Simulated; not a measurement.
A generator proposed this cell of Zr₂PbO.

```
Zr Pb O
1.0
     4.23414    0.00000    0.00000
     0.00000    4.23414    0.00000
     0.00000    0.00000    8.42200
Zr Pb O
4 2 2
Direct
  0.00000 0.00000 0.00000
  0.50000 0.50000 0.00000
  0.00000 0.50000 0.67469
  0.50000 0.00000 0.32531
  0.00000 0.50000 0.30047
  0.50000 0.00000 0.69953
  0.00000 0.50000 0.91424
  0.50000 0.00000 0.08576
```

Level of theory: DFT PBE, scalar-relativistic, plane waves, PAW. Plane waves to 420 eV, a k mesh through Γ of 4×4×2 on the computed 8-atom cell and Gaussian smearing (0.10 eV); no spin polarisation.

The zero of energy is the elements' standard structures at the same level (O₂ as a molecule); no fitted shifts are applied.

Question: How far from equilibrium is it?

Answer: The pressure is 5.4 GPa (the mean over three directions, positive in compression), the largest force is 2.19 eV/Å, and the energy is −1.19 eV/atom against the elements. The shortest distance is 2.02 Å.

Question: Is it a good guess?

Answer: A good one: relaxing gains under 0.1 eV/atom (the start's value is from the coarse mesh, so the gain is rough) in 14 ionic steps and ends at −1.26 eV/atom on the finer mesh. The symmetry stays P4/nmm (No. 129). The volume per atom grows by 2.3 %, from 18.9 to 19.3 Å³. The shortest distance goes from 2.02 Å (Zr–O) to 2.21 Å (Zr–O). Conventional cell: a = 4.303 Å, c = 8.344 Å. Zr on a site of symmetry -4m2 is surrounded by 4 O at 2.21 Å, 4 Zr at 3.04 Å, 4 Pb at 3.36 Å and 4 Zr at 3.52 Å; Pb is surrounded by 5 Zr at 2.99–3.05 Å, 1 O at 3.10 Å, 4 Zr at 3.36 Å and 4 O at 3.67 Å; O is surrounded by 5 Zr at 2.21–2.26 Å, 1 Pb at 3.10 Å, 4 O at 3.22 Å and 4 Pb at 3.67 Å; 1 more site not described.

The last run used a 10×10×6 mesh (in the run's order of axes) for its 8-atom cell and Gaussian smearing of 0.10 eV. Spin–orbit coupling, which can matter for Pb, is left out. The relaxation can't lower the symmetry of the start, and the grade says only how near the guess is to its own end. Symmetry constrained the relaxation, so the result can be a saddle point.

Wall times with 8 atoms in the input, where recorded: PBE single point (2 runs), 21 to 60 s each; PBE cell relaxation (2 runs), 2.3 to 13 min each. They ran on one thread of AMD EPYC (Zen 3). Launch command: `dft run input.yaml --threads 1 --pin off --max-ram 2560MiB --backend cpu --events-out ev --progress --plain --runs-dir out`. Each time covers all that its run computed. The hosts were shared, so the times are rough. The program was a development build.
